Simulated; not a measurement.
# Pd, hcp: geometry optimisation

These are results of DFT, PBE, plane waves (420 eV) with PAW, scalar-relativistic, not measurements.

k-point mesh 13×13×7, Fermi-Dirac smearing 0.05 eV, starting moments 0.50, -0.50 μB. Cell and atoms relax.

Starting structure:

```
Pd
1.0
     2.75050    0.00000    0.00000
    -1.37525    2.38200    0.00000
     0.00000    0.00000    4.49157
Pd
2
Direct
  0.33333 0.66667 0.25000
  0.66667 0.33333 0.75000
```

Task: What cell does the relaxation end in?

Result: P6_3/mmc with a = 2.767 Å, c = 4.649 Å (c/a = 1.681); 15.41 Å³ per atom against 14.71 at the start (4.7 %).

Task: How much energy does the relaxation gain?

Result: 21.1 meV per atom.

Task: Which magnetic state does it end in?

Result: non-magnetic.

The PBE relaxation behind this (2 atoms in its input) took 2.1 min of wall time on one thread (processor not recorded). The program was a development build.
